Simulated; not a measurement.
Theory: DFT PBE, scalar-relativistic, plane waves, PAW. All cells share a 420 eV cutoff and Γ-centred k meshes spaced at most about 0.3 Å⁻¹ (about 0.25 or finer for metals, 2π included). Spin is collinear.

Each guess is relaxed in cell and atoms at zero pressure, on a coarse mesh first where it starts far from rest and then on a converged one. The steps can't lower the symmetry of the start, but it can rise. Energies are static (0 K, no zero-point motion).

Two unrelaxed guesses for Ca₂TaO₂:

A.

```yaml
crystal:
  lattice:
    - [2.42050, 0.00000, 0.00000]
    - [0.00000, 4.20401, 0.00000]
    - [0.00000, 0.00000, 4.84613]
  atoms:
    - { symbol: Ca, position: [0.00000, 0.50000, 0.00000] }
    - { symbol: Ca, position: [0.50000, 0.00000, 0.00000] }
    - { symbol: Ta, position: [0.00000, 0.00000, 0.50000] }
    - { symbol: O, position: [0.50000, 0.72236, 0.00000] }
    - { symbol: O, position: [0.50000, 0.27764, 0.00000] }
```

B.

```yaml
crystal:
  lattice:
    - [4.59550, 0.00000, 0.00000]
    - [0.00000, 4.59550, 0.00000]
    - [0.00000, 0.00000, 3.98033]
  atoms:
    - { symbol: Ca, position: [0.00000, 0.50000, 0.50000] }
    - { symbol: Ca, position: [0.50000, 0.00000, 0.50000] }
    - { symbol: Ta, position: [0.50000, 0.50000, 0.00000] }
    - { symbol: O, position: [0.00000, 0.00000, 0.31518] }
    - { symbol: O, position: [0.00000, 0.00000, 0.68482] }
```

Task: Where do they end, and which end is lower?

Result: A ends lower, by 0.48 eV/atom. A: Pmmm at 9.9 Å³/atom → Pmmm at 28.0 Å³/atom; B: P4/mmm at 16.8 Å³/atom → P4/mmm at 21.6 Å³/atom. Counting O atoms around Ca and Ta (those within 1.25 times the shortest such distance or 1.15 times the sum of covalent radii, 1.27 where that leaves under three; the shortest distance is added where it exceeds 1.18 times the sum of covalent radii; a slash parts the counts of unlike sites), the end of A has Ca 2/4, Ta 8 from 4.0 Å and the end of B has Ca 4, Ta 8 from 3.7 Å. The end of B holds O–O pairs (shortest 1.54 Å, as in peroxide); in the end of A the shortest O–O distance is 3.08 Å. End of A. Conventional cell: a = 3.242 Å, b = 5.919 Å, c = 7.306 Å. Ca on its first site is surrounded by 4 O at 2.24 Å; around Ta lie 2 Ta at 3.24 Å, 4 Ca at 3.37 Å and 8 O at 3.98 Å; around O lie 3 Ca at 2.11–2.24 Å, 3 O at 3.08–3.24 Å, 2 Ca at 3.87 Å and 4 Ta at 3.98 Å; 1 more site not described. End of B. Conventional cell: a = 4.631 Å, c = 5.032 Å. Around Ca lie 4 O at 2.44 Å, 4 Ca at 3.27 Å and 4 Ta at 3.42 Å; Ta is surrounded by 8 Ca at 3.42 Å and 8 O at 3.71 Å; O is surrounded by 1 O at 1.54 Å, 4 Ca at 2.44 Å, 1 O at 3.49 Å and 4 Ta at 3.71 Å.

Ends held by symmetry can be saddle points. Neither end is the lowest form computed: that has space group I4/mmm (No. 139) and lies 1.28 eV/atom below the better end. These runs have no spin–orbit coupling, which can matter for Ta. Another magnetic order may lie lower. Some candidate types were left out of the draw beforehand, so a known form may be missing.
